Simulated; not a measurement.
Theory: DFT PBE, scalar-relativistic, plane waves, PAW. Settings: cutoff 420 eV, Γ-centred meshes spaced at most about 0.3 Å⁻¹, and about 0.25 Å⁻¹ or finer for metals (2π included), Gaussian smearing. No spin polarisation.

These are static total energies at zero pressure.

Compare these two cells of CuSn₃, each relaxed at this level.

A.

```
CELL_PARAMETERS angstrom
4.45942 0.00000 0.00000
0.00000 4.45942 0.00000
0.00000 0.00000 4.81154
ATOMIC_POSITIONS crystal
Cu 0.00000 0.00000 0.50000
Sn 0.00000 0.50000 0.00000
Sn 0.50000 0.50000 0.50000
Sn 0.50000 0.00000 0.00000
```

B.

```
CELL_PARAMETERS angstrom
4.78003 0.00000 0.00000
0.00000 4.78003 0.00000
0.00000 0.00000 5.24200
ATOMIC_POSITIONS crystal
Cu 0.50000 0.50000 0.50000
Sn 0.00000 0.00000 0.00000
Sn 0.50000 0.00000 0.33430
Sn 0.00000 0.50000 0.66570
```

Question: Which would you expect to be lower, and how large is the difference?

Answer: They are level within the accuracy (3 meV/atom apart, with B the lower in these runs). A has Cu and Sn ordered on fcc sites, space group P4/mmm (No. 123), 23.9 Å³/atom and no gap on its mesh; B has space group P-4m2 (No. 115), 29.9 Å³/atom and no gap. Counting all near atoms (those within 1.25 times the shortest distance at each site; a plus sign parts nearer from farther groups; a slash parts the counts of unlike sites), A has Cu 12, Sn 12 and B has Cu 4, Sn 2+2/4. Even the lower one lies +0.23 eV/atom against the reference forms of the elements (uncorrected), so neither is stable at this level. In A, Cu is surrounded by 12 Sn at 3.15–3.28 Å; Sn on a site of symmetry mmm is surrounded by 8 Sn at 3.15–3.28 Å and 4 Cu at 3.28 Å; around Sn on a site of symmetry 4/mmm lie 4 Cu at 3.15 Å and 8 Sn at 3.28 Å. In B, around Cu lie 4 Sn at 2.54 Å; Sn on a site of symmetry -4m2 has 4 Sn at 2.96 Å; Sn on a site of symmetry 2mm is surrounded by 2 Cu at 2.54 Å and 2 Sn at 2.96 Å. Both come from invented guesses. The lowest form computed isn't among them: it has space group P4/mmm (No. 123), 23.4 Å³/atom and lies 119 meV/atom below the best shown.

For metals, differences of a few meV/atom aren't resolved. Cells relaxed within their symmetry can be saddle points. Some types were kept out of the candidates beforehand, so the set may lack a known form.
